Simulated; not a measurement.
## RbAgC: reading a single point

```
CELL_PARAMETERS angstrom
-0.11393 -0.02702 5.89149
5.10086 -4.90722 2.87008
5.18770 4.88013 -3.06847
ATOMIC_POSITIONS crystal
C 0.25950 0.78125 0.77602
C 0.98301 0.80182 0.21594
C 0.19456 0.23063 0.22564
C 0.49999 0.22179 0.75569
Ag 0.09778 0.50118 0.21316
Ag 0.41758 0.19447 0.50999
Ag 0.37833 0.50481 0.78995
Ag 0.08114 0.78973 0.50084
Rb 0.75996 0.18381 0.16583
Rb 0.10371 0.17560 0.82667
Rb 0.75183 0.83171 0.82972
Rb 0.42350 0.81486 0.19002
```

Level: r2SCAN, no spin polarisation; 500 eV; 4×3×3 Γ-centred mesh; fermi-dirac occupations (width 0.1 eV); the program, fixed geometry.

Question: Which atom feels the largest force, and which way?

Answer: The largest is on Ag6: 4.72 eV/Å, components (-3.85, -2.66, 0.64). It makes 177° with the line to a nearest neighbour, C4 at 1.77 Å, pointing away from it.

Question: Metal or insulator?

Answer: It is a metal, with about 7 states/eV a cell as the mean within 0.25 eV of the Fermi level, mostly C p (74 %).

Question: What do density and ELF say about some of the short contacts?

Answer: C–Ag at 1.77 Å: least valence density 1.40 e/Å³ and ELF 0.51 there. Rb–C at 2.56 Å: least valence density 0.24 e/Å³ and ELF 0.12 there. Both are smooth PAW fields, read partly inside the augmentation spheres.

Question: What does the stress say?

Answer: The pressure is 6.3 GPa (compression positive), so with the atoms held at these fractions the cell would first expand; the forces are large, so a full relaxation may end otherwise. The principal stresses 4.5, 6.1, 8.4 GPa differ, so its shape would change too.

Origin: a cell with some sites substituted, so it need not be a known compound. Caveats: many states at the Fermi level without spin polarisation, so a magnetic state may lie lower; the k mesh is coarse if the cell is a metal; atoms or cell far from equilibrium.

Time and hardware: the run behind this (12 atoms in its input) took 2.2 min of wall time on 2 threads (processor not recorded). The program was a development build.
